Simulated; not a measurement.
# Surface calculation: fcc Pd (100), 5 layers

The slab is cut from the fcc crystal, the stable phase, as relaxed on PAW files (14.96 Å³/atom), with 16 Å of vacuum and a dipole correction:

```xyz
5
Lattice="2.7655 0.0000 0.0000 0.0000 2.7655 0.0000 0.0000 0.0000 23.8220" Properties=species:S:1:pos:R:3 pbc="T T T"
Pd    0.0000    0.0000    8.0000
Pd    1.3827    1.3827    9.9555
Pd    0.0000    0.0000   11.9110
Pd    1.3827    1.3827   13.8665
Pd    0.0000    0.0000   15.8220
```

All numbers are r²SCAN results (scalar-relativistic) from the program, with a Γ-centred 13×13×1 k mesh, Fermi–Dirac smearing of 0.1 eV, no spin polarisation. Methods: LAPW: all electrons, basis error target 1 meV/atom; PAW: frozen-core files, cutoff 500 eV.

The bulk energy comes from a cell in the slab's orientation on a 13×13×9 mesh. The surface energy is (E(slab) − N·E(bulk))/2A at zero smearing, the mean of both faces; thin slabs carry quantum-size effects.

The PAW files were made under PBE.

Problem. As cut, the LAPW slab lies 1.669 eV above 5 atoms of bulk. What surface energy is that?

Solution. Over two faces of 7.65 Å² it is 109.1 meV/Å², and times 16.02 J/m² per eV/Å² that gives γ = 1.748 J/m².

```tsv
method	γ as cut (J/m²)	γ relaxed (J/m²)	Φ as cut (eV)	Φ relaxed (eV)
LAPW	1.748	1.744	5.06	5.06
```

Problem. How do the spacings between the planes relax?

Solution. From the bottom face up: d12 -1.4 % of 1.955 Å, d23 -0.4 % of 1.955 Å, d34 -0.4 % of 1.955 Å, d45 -1.4 % of 1.955 Å.

Problem. What changes if relativity is switched off, at the same positions?

Solution. LAPW then gives: no gap, work function 4.83 eV.

Problem. What changes if the vacuum is set to 11 Å?

Solution. LAPW then gives: no gap, work function 5.06 eV; PAW: no gap, work function 5.06 eV. The program warns that the vacuum is too thin.

Problem. A 3d core hole is made on one atom of each kind in every 1×1 cell (PAW hole dataset, neutral cell, valence without spin). What does it cost by layer?

Solution. layer 1 337.02 eV, layer 2 337.43 eV, layer 3 337.46 eV. Shifts between layers mean more than the absolute values, and a whole layer of holes screens otherwise than one hole.

Problem. In the relaxed 1×1 cell, replace the outer, then the middle Pd by Ag, which changes a whole layer. What shift does this Z+1 picture give?

Solution. E(outer) − E(middle) = -0.36 eV by LAPW and -0.36 eV by PAW; a positive value puts the surface line at higher binding energy.

Run times: 14 timed runs behind this (inputs of 2 to 5 atoms) took 2.5 s to 1.9 min of wall time each (median 50 s), on 2 threads of Intel Xeon 6975P-C (Granite Rapids). Launch command: `dft run input.yaml --threads 2 --pin off --max-ram 4096MiB --backend cpu --events-out ev --progress --plain --runs-dir out`. The hosts were shared, so the times are rough. The program was a development build.
